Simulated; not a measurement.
Theory: DFT PBE, scalar-relativistic, plane waves, PAW. Several structures of LiAl2 were relaxed, and the powder pattern of one of them was computed from 10° to 70° in 2θ (λ = 1.5406 Å; lines under 1 % are left out).

Cu Kα1 powder pattern (kinematic, no thermal factors).
| 2θ (°) | relative intensity |
| --- | --- |
| 25.81 | 2 |
| 29.89 | 95 |
| 42.78 | 100 |
| 53.06 | 24 |
| 62.09 | 16 |

Question: Which structure gives it?
A.

Space group P6/mmm (No. 191). a = 4.559 Å, b = 4.559 Å, c = 2.942 Å, α = 90.00°, β = 90.00°, γ = 120.00°
```csv
atom,site,symmetry,x,y,z
Li,1a,6/mmm,0.0000,0.0000,0.0000
Al,2d,-6m2,0.3333,0.6667,0.5000
```

B.

Space group Fm-3m (No. 225). a = 5.974 Å, b = 5.974 Å, c = 5.974 Å, α = 90.00°, β = 90.00°, γ = 90.00°
```
atom  site  symmetry       x       y       z
  Li    4a      m-3m  0.0000  0.0000  0.0000
  Al    8c      -43m  0.2500  0.7500  0.7500
```

C.

Space group P-3m1 (No. 164). a = 4.509 Å, b = 4.509 Å, c = 2.856 Å, α = 90.00°, β = 90.00°, γ = 120.00°
| atom | site | symmetry | x | y | z |
| --- | --- | --- | --- | --- | --- |
| Li | 1a | -3m. | 0.0000 | 0.0000 | 0.0000 |
| Al | 2d | 3m. | 0.3333 | 0.6667 | 0.3685 |

D.

Space group P4/mmm (No. 123). a = 3.450 Å, b = 3.450 Å, c = 4.929 Å, α = 90.00°, β = 90.00°, γ = 90.00°
```tsv
atom	site	symmetry	x	y	z
Li	1a	4/mmm	0.0000	0.0000	0.0000
Al	1c	4/mmm	0.5000	0.5000	0.0000
Al	1b	4/mmm	0.0000	0.0000	0.5000
```

Answer: B. Its strongest line, at 2θ = 42.78°, has d = λ/(2 sin θ) = 2.112 Å and is the (2 2 0) reflection of the conventional Fm-3m cell with a = 5.974 Å. The others have their strongest lines at 39.5° (A); 39.0° (C); 31.6° (D).

The cells needn't be stable.
